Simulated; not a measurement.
# A decomposition energy, worked out: In3SbAs2

Method: DFT PBE, scalar-relativistic, plane waves, PAW. Settings: cutoff 420 eV, Γ-centred meshes spaced at most about 0.3 Å⁻¹, and about 0.25 Å⁻¹ or finer for metals (2π included), Gaussian smearing. No spin polarisation.

Formation energies are uncorrected and refer to the elements' standard structures at the same level.

Temperature and zero-point effects are left out. The k mesh leaves some 4 meV/atom of noise in the energy of each metallic cell. These runs have no spin–orbit coupling, which can matter for Sb. The reference form of As is held partly by dispersion forces, which this level lacks.

A trial structure of In3SbAs2 (reached from: Sb and As ordered on zinc blende sites; relaxed: space group P3m1 (No. 156), a = 4.481 Å, c = 10.991 Å) has a formation energy of -0.183 eV/atom. At its composition the lowest mixture among the elements and 9 reference phases computed alike (others may be missing) consists of these:

```tsv
phase	source	ΔE_f (eV/atom)
InAs (F-43m)	COD	-0.244
InSb (F-43m)	COD	-0.128
```

Q: Write the balanced decomposition and find its energy per atom, per formula unit and per mole of formula units.

A: Balancing In, Sb and As gives In3SbAs2 → 2 InAs + InSb. The left side holds 6 atoms, and the products take 4/6 (InAs) and 2/6 (InSb) of them. The mixture therefore lies at 4/6 × (-0.244) + 2/6 × (-0.128) = -0.205 eV/atom. The reaction energy is -0.205 − (-0.183) = -0.022 eV/atom. Times 6 atoms that is -0.132 eV per In3SbAs2, and times 96.485 it is -13 kJ per mole of In3SbAs2. Decomposition is downhill, so the trial structure is unstable against this mixture. A margin this small is within the errors of the functional.
